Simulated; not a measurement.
Input and output of a single-point calculation on GeSe₂ (1T monolayer) (a PAW code, r2SCAN). The geometry is the r2SCAN minimum.

```yaml
crystal:
  lattice:
    - [3.6054999567, 0.0, 0.0]
    - [-1.8027499783, 3.1224545559, 0.0]
    - [0.0, 0.0, 29.6069233864]
  atoms:
    - { symbol: Ge, position: [0.0, 0.0, 0.303982953] }
    - { symbol: Se, position: [0.3333333333, 0.6666666667, 0.3542344589] }
    - { symbol: Se, position: [0.6666666667, 0.3333333333, 0.2537314471] }
  periodic: [true, true, false]
kpoints:
  mp_grid: { grid: [12, 12, 1] }
  band_path:
    path:
      - [0.0, 0.0, 0.0]
      - [0.5, 0.0, 0.0]
      - [0.3333333333, 0.3333333333, 0.0]
      - [0.15, 0.0, 0.0]
    npoints: 1
hamiltonian:
  xc: r2scan
scf:
  occupations: { method: fermi_dirac, width: 0.02 }
  n_extra_bands: 4
output:
  forces: true
  stress: true
  eigenvalues: true
```

The output follows, shortened, with numbered blanks.
```
Pseudopotential: Ge, paw, valence charge 14, recommended cutoff 500 eV (meta_gga)
Pseudopotential: Se, paw, valence charge 16, recommended cutoff 500 eV (meta_gga)
Functional definition: r2SCAN
Crystal: 3 atoms, lattice volume = 333.315 Å³
Basis set: ecut = 500 eV, 8555 PW (Γ)
Bands: 27, of which v1, the nominal top of the filled ones, is band 23 counted from 1 (22 counted from 0)
Symmetry: 12 space group operations
Space group: P-3m1 (ITA 164)
k-points: 19 of 144
SCF 1 converged in 7 iterations: F = -15259.572761 eV  dr2 = 4.41e-8
SCF converged after 7 iterations
Free energy (F): -15259.572761 eV
Internal energy: -15259.572714 eV  (E = F + TS)
E sigma→0 (E₀):  -15259.572738 eV
Entropy (-TS):   -0.000047 eV (-0.016 meV/atom)
[1]
--- Per-component energies (eV) ---
  E_band       = -1576.864530
  E_kinetic    = 348.153357
  E_local      = -106888.781017
  E_nonlocal   = -768.995996
  E_hartree    = 52956.052730
  E_xc         = -264.805947
  E_vxc        = -278.583949
  E_paw        = -5886.161231
  E_vpaw       = 84.800859
  E_vtau       = 14.427701
  E_ewald      = 45249.581103
  E_core_change = -4.615306
  E_smearing   = -0.000047
--- 2D stress c σ (N/m, compression-positive) ---
       -0.002894       0.000000       0.000000
        0.000000      -0.002894       0.000000
        0.000000       0.000000       0.000000
  P = ½ c Tr σ = -0.0029 N/m
--- Band table (eV; the first three rows and the last of 19) ---
[2]
```

The rows of the band table are 0: (0, 0, 0) = Γ, 1: (0, 0.083, 0), 2: (0, 1/6, 0), 18: (1/3, 1/3, 0) = K.

Question: Give the withheld lines. They hold the Fermi energy and the band table.

Answer:
```
[1]
Fermi energy:    -5.816371 eV
[2]
  k-point 0: bands = […, -12.4859, -7.4678, -6.5980, -6.5980, -6.1052, -6.1052, -4.3063, -2.2416, -1.4906, -1.4906]
  k-point 1: bands = […, -12.4954, -7.4988, -7.4067, -6.9449, -6.5283, -5.9699, -3.8168, -1.8787 (-1.8787°), -1.4005, -1.3046]
  k-point 2: bands = […, -12.5862, -8.8259, -7.5544, -7.5136, -7.2275, -5.9464, -3.7079, -1.6899, -0.8468, -0.4042]
  k-point 18: bands = […, -14.8722, -10.4714, -10.4714, -10.1444, -7.1075, -7.1075, -4.3738, -0.2085, -0.2085, 0.8006]
```
The trailing digits, and the zero of the energies, depend on the potentials and thresholds.

Run as `dft run input.yaml --threads 2 --pin off --max-ram 20275MiB --backend cpu --events-out ev --progress --plain --runs-dir out`. It took 10 s on 2 threads of AMD EPYC 7R13 Processor (Zen 3), with other jobs on the host, load about 3.0 per core; peak host memory 1.4 GiB.

Simulation only: spin-unpolarised, and no claim that this is the phase found in nature.

Spin-orbit coupling is left out.
